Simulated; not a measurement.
All numbers below come from DFT PBE, scalar-relativistic, plane waves, PAW. Settings: cutoff 420 eV, Γ-centred meshes spaced at most about 0.3 Å⁻¹, and about 0.25 Å⁻¹ or finer for metals (2π included), Gaussian smearing. No spin polarisation.

Each guess is relaxed in cell and atoms at zero pressure, on a coarse mesh first where it starts far from rest and then on a converged one. The steps can't lower the symmetry of the start, but it can rise. Energies are static (0 K, no zero-point motion).

Two unrelaxed guesses for CsLi3P2:

A.

```
CELL_PARAMETERS angstrom
6.33153 0.00000 0.00000
-3.16577 5.48327 0.00000
0.00000 0.00000 4.27398
ATOMIC_POSITIONS crystal
Cs 0.00000 0.00000 0.00000
Li 0.50000 0.00000 0.50000
Li 0.00000 0.50000 0.50000
Li 0.50000 0.50000 0.50000
P 0.33333 0.66667 0.50000
P 0.66667 0.33333 0.50000
```

B.

```
CELL_PARAMETERS angstrom
4.67393 0.00000 0.00000
-2.33696 4.04774 0.00000
0.00000 0.00000 7.46949
ATOMIC_POSITIONS crystal
Cs 0.00000 0.00000 0.00000
Li 0.33333 0.66667 0.64700
Li 0.66667 0.33333 0.35300
Li 0.00000 0.00000 0.50000
P 0.33333 0.66667 0.25328
P 0.66667 0.33333 0.74672
```

Question: Where do they end, and which end is lower?

Answer: B ends lower, by 0.32 eV/atom. A: P6/mmm at 24.7 Å³/atom → P6/mmm at 29.7 Å³/atom; B: P-3m1 at 23.6 Å³/atom → P-3m1 at 22.1 Å³/atom. Counting P atoms around Cs and Li (those within 1.25 times the shortest such distance or 1.15 times the sum of covalent radii, 1.27 where that leaves under three; the shortest distance is added where it exceeds 1.18 times the sum of covalent radii; a slash parts the counts of unlike sites), the end of A has Cs 12 from 4.8 Å, Li 2 and the end of B has Cs 6, Li 4/6 from 2.9 Å. End of A. Conventional cell: a = 7.881 Å, c = 3.315 Å. Around Cs lie 2 Cs at 3.32 Å; Li is surrounded by 2 P at 2.27 Å and 2 Li at 3.32 Å; P is surrounded by 3 Li at 2.27 Å. End of B. Conventional cell: a = 4.309 Å, c = 8.265 Å. Cs is surrounded by 6 P at 3.70 Å, 8 Li at 3.91–4.13 Å and 6 Cs at 4.31 Å; Li on a site of symmetry 3m has 4 P at 2.50–2.51 Å, 3 Li at 2.73 Å, 3 Li at 3.34 Å and 3 Cs at 3.91 Å; P has 4 Li at 2.50–2.51 Å, 3 Li at 2.85 Å and 3 Cs at 3.70 Å; 1 more site not described.

Ends held by symmetry can be saddle points. Neither end is the lowest form computed: that has space group R-3m (No. 166) and lies 21 meV/atom below the better end. Some structure types and database cells were kept out of the candidates from the start, so a known form may be missing.
